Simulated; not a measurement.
## Equation of state of phosphorus, bcc

Method: DFT, LDA (PW92), plane waves (420 eV) with PAW, scalar-relativistic. The PAW files were generated under PBE, with cores re-solved for the functional.

The cell is scaled uniformly from the relaxed one, with fractional coordinates and shape fixed. Energies are extrapolated to zero smearing, pressures are those at the given smearing. Magnetic state: spin not included.

```tsv
V (Å³/atom)	E − E₀ (meV/atom)	P (GPa)
11.961	80.6	18.02
12.505	32.8	10.62
13.049	7.6	4.68
13.592	0.2	-0.09
14.136	7.3	-4.05
14.680	26.8	-7.37
15.223	56.8	-10.13
```

Fit a third-order Birch-Murnaghan equation.

V₀ = 13.58 Å³/atom, B₀ = 109 GPa, B₀′ = 3.8.

Time and hardware: 7 timed runs behind this needed 0.69 to 1.2 s of wall time each (median 1 s), on 2 threads (processor not recorded). The program was a development build.
